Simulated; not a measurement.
Polymorphs of DyZn

These are results of DFT PBE, scalar-relativistic, plane waves, PAW, and for the lanthanide a 4f-in-core norm-conserving potential, not measurements. Settings: cutoff 630 eV, Γ-centred meshes spaced at most about 0.3 Å⁻¹, and about 0.25 Å⁻¹ or finer for metals (2π included), Gaussian smearing. No spin polarisation.

Formation energies are uncorrected and refer to the elements' standard structures at the same level.

Temperature and zero-point effects are left out. Only the structures computed here compete, so a lower one can exist.

Invented guesses and database cells were relaxed alike, and ends that match in structure were merged. ΔE counts from the first row. Coordination counts all near atoms (those within 1.25 times the shortest distance at each site; a plus sign parts nearer from farther groups). The ends were matched against large subsets of the Crystallography Open Database and the Materials Project, so a missing match doesn't prove that a structure is unreported.

| # | reached from | type and space group | atoms | Å³/atom | coordination | ΔE (meV/atom) | gap on mesh (eV) | in databases |
| --- | --- | --- | --- | --- | --- | --- | --- | --- |
| 1 | a Materials Project cell | caesium chloride, Pm-3m (No. 221) | 2 | 22.5 | Dy 8+6, Zn 8+6 | 0 | 0.00 | Materials Project, matches COD |
| 2 | InHg type (R-3m) | CuPt (L1_1), R-3m (No. 166) | 2 | 24.9 | Dy 6+6, Zn 6+6 | 217 | 0.00 | no match |
| 3 | random cell | P6_3/mmc (No. 194) | 4 | 24.5 | Dy 3, Zn 2 | 249 | 0.00 | no match |

The lowest: Space group Pm-3m (No. 221), cubic, a = 3.556 Å. Dy is surrounded by 8 Zn at 3.08 Å and 6 Dy at 3.56 Å; Zn has 8 Dy at 3.08 Å and 6 Zn at 3.56 Å. Its energy over the elements is −0.36 eV/atom. It is a structure that the Crystallography Open Database (COD) lists.

Space group Pm-3m (No. 221). a = 3.556 Å, b = 3.556 Å, c = 3.556 Å, α = 90.00°, β = 90.00°, γ = 90.00°
```tsv
atom	site	symmetry	x	y	z
Dy	1b	m-3m	0.5000	0.5000	0.5000
Zn	1a	m-3m	0.0000	0.0000	0.0000
```

The second: Space group R-3m (No. 166), trigonal, a = 3.610 Å, c = 13.255 Å. Around Dy lie 6 Zn at 3.04 Å and 6 Dy at 3.61 Å; Zn is surrounded by 6 Dy at 3.04 Å and 6 Zn at 3.61 Å. Counting all near atoms, the first has Dy 8+6, Zn 8+6 and the second has Dy 6+6, Zn 6+6. Cells relaxed within their symmetry can be saddle points. Some candidate types were left out of the draw beforehand, so a known form may be missing.

The lanthanide is trivalent by construction, without f bands, f moments or other valences. The reference runs of the other elements, and any phases without the lanthanide, used 420 eV, which shifts energies against them by under 10 meV/atom. The lanthanide's reference is the lowest of its hcp, dhcp and fcc cells.
